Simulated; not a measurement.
Theory: DFT PBE, scalar-relativistic, plane waves, PAW. All cells share a 420 eV cutoff and Γ-centred k meshes spaced about 0.3 Å⁻¹ or finer (0.25 for metals, 2π included). No spin polarisation.

These are static total energies at zero pressure.

Two forms of Ca2GeN2 were relaxed alike.

A.

```cif
data_structure
_symmetry_space_group_name_H-M 'Immm'
_symmetry_Int_Tables_number 71
_cell_length_a 4.1029
_cell_length_b 4.9096
_cell_length_c 10.2404
_cell_angle_alpha 90.000
_cell_angle_beta 90.000
_cell_angle_gamma 90.000
_cell_volume 206.28
loop_
_atom_site_label
_atom_site_type_symbol
_atom_site_symmetry_multiplicity
_atom_site_Wyckoff_symbol
_atom_site_fract_x
_atom_site_fract_y
_atom_site_fract_z
_atom_site_occupancy
Ca1 Ca 4 j 0.50000 0.00000 0.69486 1
Ge1 Ge 2 a 0.00000 0.00000 0.00000 1
N1 N 4 i 0.00000 0.00000 0.82119 1
```

B.

```cif
data_structure
_symmetry_space_group_name_H-M 'I4/mmm'
_symmetry_Int_Tables_number 139
_cell_length_a 3.5589
_cell_length_b 3.5589
_cell_length_c 12.5029
_cell_angle_alpha 90.000
_cell_angle_beta 90.000
_cell_angle_gamma 90.000
_cell_volume 158.36
loop_
_atom_site_label
_atom_site_type_symbol
_atom_site_symmetry_multiplicity
_atom_site_Wyckoff_symbol
_atom_site_fract_x
_atom_site_fract_y
_atom_site_fract_z
_atom_site_occupancy
Ca1 Ca 4 e 0.50000 0.50000 0.15667 1
Ge1 Ge 2 a 0.00000 0.00000 0.00000 1
N1 N 4 e 0.50000 0.50000 0.35062 1
```

Question: Which is lower in energy, and by how much?

Answer: B is lower, by 212 meV/atom. A has space group Immm (No. 71), 20.6 Å³/atom and no gap on its mesh; B has space group I4/mmm (No. 139), 15.8 Å³/atom and no gap. Counting N atoms around Ca and Ge (those within 1.25 times the shortest such distance or 1.15 times the sum of covalent radii, 1.27 where that leaves under three), A has Ca 4, Ge 2 and B has Ca 5, Ge 2. The denser one is the lower, and pressure would at first widen the difference. In A, Ca is surrounded by 4 N at 2.43–2.46 Å and 2 Ge at 3.16 Å; around Ge lie 2 N at 1.83 Å and 4 Ca at 3.16 Å; N has 1 Ge at 1.83 Å and 4 Ca at 2.43–2.46 Å. In B, around Ca lie 5 N at 2.42–2.52 Å and 4 Ge at 3.19 Å; Ge has 2 N at 1.87 Å and 8 Ca at 3.19 Å; around N lie 1 Ge at 1.87 Å and 5 Ca at 2.42–2.52 Å. Both come from trial cells of a structure search, whose lowest cell (C2/m, 16.0 Å³/atom) lies 98 meV/atom below the lower of the two. The part of the Crystallography Open Database at hand lists Ca2GeN2 in space group No. 135, which no cell shown has.

The zero gap of I4/mmm may come from the functional, which often closes small gaps, or the cell may be a true semimetal. With atoms moved at random, B (by 52 meV/atom) fell into a lower structure. A had no clear such test and can be a saddle point. Some candidate types were left out of the draw beforehand, so a known form may be missing.

Wall time of the runs, where recorded: PBE cell relaxation (3 runs, 5 to 20 atoms), 47 to 72 s each on 1 to 4 threads; PBE phonon run, 1.7 min on 3 threads. They ran on AMD EPYC 9R45 (Zen 5). Launch command of the longest: `dft run input.yaml --threads 3 --pin off --max-ram 7680MiB --backend cpu --events-out ev --progress --plain --runs-dir out`. The times give a sense of scale, and aren't a controlled comparison. The hosts were shared, so the times are rough. The program was a development build.
